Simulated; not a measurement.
SnSe2 as a single layer and stacked, in a plane-wave code: the sheet was relaxed with r2SCAN, the bulk with r2SCAN+rVV10. Simulated, non-magnetic, generated structures, which need not be known phases.

1T monolayer:
```
Sn Se
1.0
     3.83519    0.00000    0.00000
    -1.91760    3.32137    0.00000
     0.00000    0.00000   30.06503
Sn Se
1 2
Direct
  0.00000 0.00000 0.29935
  0.33333 0.66667 0.35169
  0.66667 0.33333 0.24701
```
The sheet repeats along a and b alone.

CdI2 type:
```
CELL_PARAMETERS angstrom
3.82515 0.00000 0.00000
-1.91257 3.31268 0.00000
0.00000 0.00000 6.22708
ATOMIC_POSITIONS crystal
Sn 0.00000 0.00000 0.00000
Se 0.33333 0.66667 0.25308
Se 0.66667 0.33333 0.74692
```

Bulk gaps (eV; d direct, i indirect): CdI2 type: r2SCAN 0.92 i ((-0.089, 0.172, 0) → (0, 0.458, 0.344)), HSE06 1.30 i ((-0.089, 0.172, 0) → (0, 0.458, 0.344)), PBE0 1.95 i ((-0.089, 0.172, 0) → (0, 0.458, 0.344)).

Question: What happens to the gap in the single layer?

Answer: r2SCAN 1.13 i (Γ–M (0.26) → M), HSE06 1.49 i (Γ–M (0.26) → M), PBE0 2.15 i (Γ–M (0.26) → M) eV. With r2SCAN that is +0.21 eV against CdI2 type. With HSE06 that is +0.19 eV against CdI2 type. With PBE0 that is +0.20 eV against CdI2 type.

Question: How does the in-plane lattice length compare?

Answer: 3.835 Å in the sheet, 3.825 Å in CdI2 type (the functionals differ).

Spin-orbit coupling is left out, which matters wherever the heavy atoms make up the band edges.

Where an edge lies off the special points, it is a point of the mesh or the k point where a search put PBE's edge or least direct gap, reused for the other functionals, whose own edges may lie a little apart.

Coordinates of k points refer to the reciprocal vectors of the primitive cell of the runs.

The meshes of the hybrids are coarse, so their gaps aren't converged to the digits shown.

Time and hardware: 13 timed runs behind this (inputs of 3 atoms) took 3.4 s to 2.8 min of wall time each (median 41 s), on 2 to 4 threads of AMD EPYC 7R13 (Zen 3) or Arm Neoverse V1, plus one NVIDIA H100 GPU for 4 of the runs. Among them: PBE band structure (2 runs), 3.4 to 11 s each on 2 to 4 threads; PBE0 single point (2 runs), 90 s to 1.8 min each on 2 to 4 threads, plus one NVIDIA H100 GPU for one of the runs. This isn't a like-for-like benchmark. The hosts were shared, and the program was a development build.
